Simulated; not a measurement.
## CeO2: Ba on a Ce site

All numbers are calculated (r2SCAN, no spin polarisation, no spin-orbit coupling; PAW set soft_2, 500 eV, k-mesh 2×2×2), not measured.

The relaxed host crystal (Kohn–Sham gap 2.20 eV over the whole zone):

```cif
data_structure
_symmetry_space_group_name_H-M 'P 1'
_symmetry_Int_Tables_number 1
_cell_length_a 3.8449
_cell_length_b 3.8449
_cell_length_c 3.8449
_cell_angle_alpha 60.000
_cell_angle_beta 60.000
_cell_angle_gamma 60.000
_cell_volume 40.19
loop_
_atom_site_label
_atom_site_type_symbol
_atom_site_fract_x
_atom_site_fract_y
_atom_site_fract_z
_atom_site_occupancy
Ce1 Ce 0.00000 0.00000 0.00000 1
O1 O 0.25000 0.25000 0.25000 1
O2 O 0.75000 0.75000 0.75000 1
```

Supercell of 24 atoms, rows of the matrix [[0,-2,2],[0,0,2],[-2,0,2]] times the cell vectors; Ba on a Ce site at (0.000, 0.000, 0.000) in fractions of the cell above. Atoms are relaxed at the host's cell, from a start shaken by 0.03 Å near the defect; charged cells sit in a uniform background. The cell loses 1 of its 8 Ce, so this is a heavily doped crystal.

The defect was relaxed in the charges 0, -2. Distances from the Ba atom (Å), by shell of the perfect crystal:

| shell | perfect crystal | state A | state B |
| --- | --- | --- | --- |
| 8 O | 2.35 | 2.54 | 2.55 |

| state | gap of the cell on the mesh (eV) | carriers |
| --- | --- | --- |
| A | 2.05 | none in the bands |
| B | 0.00 | in a band of the host or near its edge |

On this mesh the host's own supercell has a gap of 2.20 eV.

Problem. Which state has which charge?

Solution. A has charge -2; B has charge 0.

At charge 0 a carrier lies in a band of the host or at its edge (levels aligned by the semicore states), so it isn't shown to be bound to the defect (semilocal functionals spread carriers too far and can miss a bound one), and no level is taken from that state.

No formation energy is given for the neutral state, since the neutral cell holds a carrier in a band.

No transition between neighbouring charges can be given. Lowest charge for a Fermi level at mid gap: -2, at the conduction band bottom: -2 (among the charges 0, -2). With the Fermi level at the valence band top the state -2 costs 8.52 eV, and 6.32 eV with the Fermi level at mid gap, which lies 1.10 eV above the valence band top; atoms are taken from and to the elements' standard states.

Relaxed cell at charge -2:

```
CeO2 Ba_Ce charge -2
1.0
     0.0000    5.4374   -5.4374
     5.4374    5.4374    0.0000
     5.4374    0.0000   -5.4374
Ba Ce O
1 7 16
Direct
  0.0003 0.9997 0.5000
  0.0003 0.4997 0.5000
  0.5003 0.9997 0.5000
  0.5003 0.4997 0.5001
  0.0004 0.9997 0.0000
  0.0004 0.4997 0.0000
  0.5004 0.9996 0.0001
  0.5003 0.4997 0.0000
  0.3781 0.3771 0.3676
  0.4050 0.8646 0.3653
  0.8653 0.4044 0.3651
  0.8654 0.8650 0.3649
  0.3778 0.3774 0.8773
  0.3776 0.8673 0.8774
  0.8679 0.3769 0.8778
  0.8657 0.8648 0.9047
  0.1354 0.1346 0.0953
  0.1328 0.6220 0.1228
  0.6226 0.1321 0.1225
  0.6228 0.6225 0.1223
  0.1352 0.1348 0.6347
  0.1351 0.5950 0.6349
  0.5956 0.1344 0.6351
  0.6231 0.6222 0.6324
```

Caveats: semilocal functionals make gaps too small, which shifts levels too; small supercell, so energies and levels can be off by tenths of an eV; one random start near the defect, so other minima are possible; the program doubts the potential alignment, as is usual in cells this small.

Barium behaves here as a double acceptor: Ba²⁺ replaces Ce⁴⁺, and charge -2 fills the O 2p states that the neutral cell leaves with two holes. The Ba–O distance grows from 2.35 Å to 2.54 Å at charge -2 and 2.55 Å at charge 0. This near equality suggests that the relaxation is governed by the size of Ba²⁺, with the holes spread over the oxygen valence band rather than held on the adjacent anions. Even so, the bonds remain short for eightfold-coordinated Ba²⁺, so the fluorite lattice keeps the dopant under compression, which probably adds to its cost.

The 6.32 eV at mid gap shouldn't be read as a solution energy from BaO. It includes returning cerium to the metal, which is very costly for so stable an oxide. In real ceria, acceptors of this kind are typically compensated by oxygen vacancies; whether Ba binds such a vacancy, which would matter for ionic conduction, remains open.

Timing: 6 of the runs behind this took 5.3 to 91 s of wall time each (median 27 s), on 8 threads of Intel Xeon at 2.7 GHz. Of these: r2SCAN cell relaxation (3 atoms), 10 s; r2SCAN single point (24 atoms), 15 s; r2SCAN phonon run, 40 s; r2SCAN relaxation (2 runs, 24 atoms), 69 to 91 s each. Launch command: `dft run input.yaml --threads 8 --pin off --max-ram 14336MiB --backend cpu --events-out ev --progress --plain --runs-dir out`. Each time covers all that its run computed. The machines were shared, and the program was a development build.
